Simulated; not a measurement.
Put K2TiAgC6N6 in Fm-3m (No. 225): K on 8c; Ti on 4b; Ag on 4a; C on 24e; N on 24e. The cell of K2TiAgC6N6 is invented: cyanide-bridged rock-salt net of two metals, 2 guest cations a cell.

These are results of DFT PBE, scalar-relativistic, plane waves, PAW, not measurements. Cutoff 420 eV, Γ-centred mesh, Gaussian smearing, collinear spin.

Energies over the elements count from the elements' standard structures at the same level (N₂ as a molecule), with no fitted energy shifts.

Question: Give the relaxed lattice parameters and positions.

Answer:

Space group Fm-3m (No. 225). a = 11.464 Å, b = 11.464 Å, c = 11.464 Å, α = 90.00°, β = 90.00°, γ = 90.00°
```tsv
atom	site	symmetry	x	y	z
K	8c	-43m	0.2500	0.7500	0.7500
Ti	4b	m-3m	0.5000	0.0000	0.0000
Ag	4a	m-3m	0.0000	0.0000	0.0000
C	24e	4m.m	0.2155	0.0000	0.0000
N	24e	4m.m	0.3184	0.0000	0.0000
```

K has 12 C at 4.07 Å and 12 N at 4.13 Å (long contacts); Ti has 6 N at 2.08 Å; Ag is surrounded by 6 C at 2.47 Å; around C lie 1 N at 1.18 Å, 1 Ag at 2.47 Å, 1 Ti at 3.26 Å, 4 C at 3.49 Å, 4 N at 3.87 Å and 4 K at 4.07 Å; around N lie 1 C at 1.18 Å, 1 Ti at 2.08 Å, 4 N at 2.94 Å, 1 Ag at 3.65 Å, 4 C at 3.87 Å and 4 K at 4.13 Å. Another local minimum with the same sites may exist.

Question: And its energy and gap?

Answer: The energy over the elements is +0.14 eV/atom and the gap on the 6×6×6 mesh of the 16-atom cell is 0 eV (a metal). The net moment per atom is 0.06 μB and the moment by site is Ti 0.6 μB. The separate elements lie lower, so it is unstable against them.

The last run used collinear spin and Gaussian smearing of 0.10 eV. The reference form of C is held partly by dispersion forces, which this level lacks. The magnetic state reached may not be the lowest. A structure relaxed within its symmetry needn't be a true minimum. Site moments count only spheres around the atoms; the net moment includes the space between them.

Wall-clock times with 16 atoms in the input, where recorded: PBE single point, 37 s; PBE cell relaxation (2 runs), 2.6 to 5.3 min each. They ran on one thread of Arm Neoverse V2. Launch command: `dft run input.yaml --threads 1 --pin off --max-ram 2560MiB --backend cpu --events-out ev --progress --plain --runs-dir out`. The times give a sense of scale, and aren't a controlled comparison. The hosts were shared, and the program was a development build.
